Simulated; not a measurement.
An input:

```yaml
crystal:
  lattice:
    - [-1.6767840398, 1.3781036717, 1.2290484742]
    - [1.3781036717, -1.6767840398, 1.2290484742]
    - [3.1106585221, 3.1106585221, -1.7760821155]
  atoms:
    - { symbol: Co, position: [0.9584409246, 0.0415590754, 0.0], spin: 1.7 }
    - { symbol: Co, position: [0.7915590754, 0.2084409246, 0.5], spin: 1.7 }
hamiltonian:
  xc: pbe
  pseudopotentials:
    kind: paw
    paw:
      Co: "pseudopotentials/Co.paw"
basis:
  ecutwfc: 420
  fft_grid_basis: typed
kpoints:
  mp_grid: { grid: [27, 27, 13], shift: [0, 0, 0] }
magnetization:
  spin_polarized: true
scf:
  occupations: { method: fermi_dirac, width: 0.05 }
```

and its output:

```
Engine: dft, x86_64-unknown-linux-gnu
Pseudopotentials: kind: paw
Pseudopotential: Co, paw, valence charge 17, recommended cutoff 420 eV (normal) 
Functional definition: PBE
  parameter kappa = 0.804
  parameter beta = 0.06672455060314922
  exchange = pbe_x(kappa = kappa, mu = beta*pi^2/3)
  correlation = pbe_c(beta = beta)
Crystal: 2 atoms, lattice volume = 21.738 Å³
Basis set: ecut = 420 eV, 403 PW (Γ)
Bands: 23, of which v1, the nominal top of the filled ones, is band 17 counted from 1 (16 counted from 0)
Symmetry: 4 space group operations
Space group: C2/c (ITA 15), of the structure as read, at distance tolerance 2.8e-5 Å
Magnetic group: BNS 15.85 (UNI 92), of the structure as read, at distance tolerance 2.8e-5 Å
k-points: 2464 of 9477
Non-local potential: Co, projectors of the file, l = 0: 3, l = 1: 2, l = 2: 3, l = 3: 1
PAW form: soft (Blöchl's): semilocal exchange-correlation on the pseudo side does not see the compensation charge
PAW one-centre angular grid: Co, 590 points (default); XC on 64 Gauss nodes
Initial density: superposition of atomic densities (chi_scale 0.1, normalization cell)
Starting moments: Σ|m| = 3.4 μB on 2 of 2 sites
Initial wavefunctions: pseudopotential atomic-orbital guess
Functional: x = pbe(κ = 0.804, μ = 0.2195149727645171), c = pbe(β = 0.06672455060314922)
SCF iter   1: F=—  HF=-10251.695386 eV  |F-HF|=—  |Δ(HF+E_count)|=         —  Δρ=1.12e-1 (↑2.46e-2 ↓1.12e-1)  dr2=2.32e0  dr2_m=3.85e-1  M=3.388 μB ∫|m|=3.530 μB  β_m=0.30  ethr=3.10e-3  ⟨swp⟩=5.4  Hψ=425761  notcnv=0
Mixer restart at iter 1: flushing history
SCF iter   2: F=—  HF=-10250.986085 eV  |F-HF|=—  |Δ(HF+E_count)|=   7.09e-1  Δρ=5.25e-2 (↑2.73e-2 ↓5.25e-2)  dr2=1.55e-1  dr2_m=3.03e-1  M=3.418 μB ∫|m|=3.610 μB  β_m=0.39  ethr=3.10e-3  ⟨swp⟩=2.7  Hψ=215118  notcnv=0  defer=2709
SCF iter   3: F=—  HF=-10251.665519 eV  |F-HF|=—  |Δ(HF+E_count)|=   6.79e-1  Δρ=2.16e-2 (↑2.16e-2 ↓1.56e-2)  dr2=5.20e-3  dr2_m=6.67e-2  M=3.349 μB ∫|m|=3.598 μB  β_m=0.54  ethr=4.56e-4  ⟨swp⟩=2.5  Hψ=169430  notcnv=0  defer=2709
SCF iter   4: F=—  HF=-10252.196895 eV  |F-HF|=—  |Δ(HF+E_count)|=   5.31e-1  Δρ=1.39e-2 (↑1.39e-2 ↓8.21e-3)  dr2=6.12e-2  dr2_m=2.33e-3  M=3.269 μB ∫|m|=3.569 μB  β_m=0.77  ethr=1.53e-5  ⟨swp⟩=2.1  Hψ=224531  notcnv=0  defer=2709
SCF iter   5: F=—  HF=-10252.310243 eV  |F-HF|=—  |Δ(HF+E_count)|=   1.13e-1  Δρ=2.89e-3 (↑1.02e-3 ↓2.89e-3)  dr2=3.32e-4  dr2_m=6.85e-4  M=3.222 μB ∫|m|=3.548 μB  β_m=0.86  ethr=1.53e-5  ⟨swp⟩=2.1  Hψ=235171  notcnv=0  defer=2272
SCF iter   6: F=—  HF=-10252.311366 eV  |F-HF|=—  |Δ(HF+E_count)|=   1.12e-3  Δρ=6.12e-4 (↑6.12e-4 ↓5.30e-4)  dr2=1.33e-4  dr2_m=1.29e-6  M=3.218 μB ∫|m|=3.552 μB  β_m=0.87  ethr=9.76e-7  ⟨swp⟩=2.0  Hψ=217699  notcnv=0  defer=1834
SCF iter   7: F=—  HF=-10252.311331 eV  |F-HF|=—  |Δ(HF+E_count)|=   3.51e-5  Δρ=1.96e-4 (↑1.10e-4 ↓1.96e-4)  dr2=1.20e-5  dr2_m=8.68e-7  M=3.218 μB ∫|m|=3.552 μB  β_m=0.93  ethr=3.92e-7  ⟨swp⟩=2.0  Hψ=154927  notcnv=0  defer=1834
SCF iter   8: F=—  HF=-10252.311337 eV  |F-HF|=—  |Δ(HF+E_count)|=   5.70e-6  Δρ=4.35e-5 (↑4.35e-5 ↓3.63e-5)  dr2=7.85e-7  dr2_m=1.06e-8  M=3.218 μB ∫|m|=3.552 μB  β_m=0.90  ethr=3.53e-8  ⟨swp⟩=2.0  Hψ=147692  notcnv=0  defer=1834
SCF iter   9: F=—  HF=-10252.311337 eV  |F-HF|=—  |Δ(HF+E_count)|=   7.19e-8  Δρ=8.63e-6 (↑4.52e-6 ↓8.63e-6)  dr2=3.53e-9  dr2_m=8.25e-9  M=3.218 μB ∫|m|=3.552 μB  β_m=0.95  ethr=2.31e-9  ⟨swp⟩=2.0  Hψ=154213  notcnv=0  defer=1834
SCF iter  10: F=-10252.311337 eV  HF=-10252.311337 eV  |F-HF|=1.42e-9  |Δ(HF+E_count)|=  9.30e-10  Δρ=3.74e-6 (↑4.77e-7 ↓3.74e-6)  dr2=2.18e-9  dr2_m=6.22e-10  M=3.218 μB ∫|m|=3.552 μB  ethr=1.04e-11  ⟨swp⟩=1.0  Hψ=309235  notcnv=0
SCF 1 converged in 10 iterations: F = -10252.311337 eV  dr2 = 2.18e-9
SCF converged after 10 iterations
Magnetization: 3.2180 μB (18.6090 up, 15.3910 down)
Absolute magnetization: 3.5535 μB (∫|ρ↑−ρ↓|, with the PAW one-centre terms)
Spin contamination: 0.0571 ħ² per cell (⟨S²⟩ above its minimum at these occupations)
Per-site moments (μB) at R_I (Å): [(1.6860207772575682, 1.022224026509376), (1.6860207772575675, 1.022224026509376)]
Free energy (F): -10252.311337 eV
Harris-Foulkes:  -10252.311337 eV  (|F-HF|=1.42e-9)
Internal energy: -10252.297136 eV  (E = F + TS)
E sigma→0 (E₀):  -10252.304237 eV
Entropy (-TS):   -0.014200 eV (-7.100 meV/atom)
Fermi energy:    18.655708 eV
--- Per-component energies (eV) ---
  E_band       = -489.082241
  E_kinetic    = 907.184882
  E_local      = -5670.000165  (includes V_loc(G=0)·N_el)
  E_nonlocal   = 908.222750
  E_hartree    = 2376.405729
  E_xc         = -317.990639
  E_vxc        = -410.345947  (∫ρ·V_xc dr)
  E_paw        = -3030.266000  (= ΣΔE_a)
  E_vpaw       = -976.959957  (= ΣTr[D̂ρ^β])
  E_aug_tail   = 0.000165  (compensation charges beyond the density's cutoff)
  E_ewald      = -5425.853858
  E_smearing   = -0.014200  (= −TS)
  E_closure    = 0.000000  (closes the sum)
  Σ components = -10252.311337   (vs F -10252.311337, Δ=0.00e0)
```

Launched by

```sh
dft run input.yaml --threads 1 --pin off --max-ram 3584MiB --backend cpu --events-out ev --progress --plain --runs-dir out
```

On 1 thread of Intel(R) Xeon(R) Platinum 8259CL CPU @ 2.50GHz (Skylake/Cascade Lake) (shared host) this took about 370 s of wall time and 310 s of CPU time.
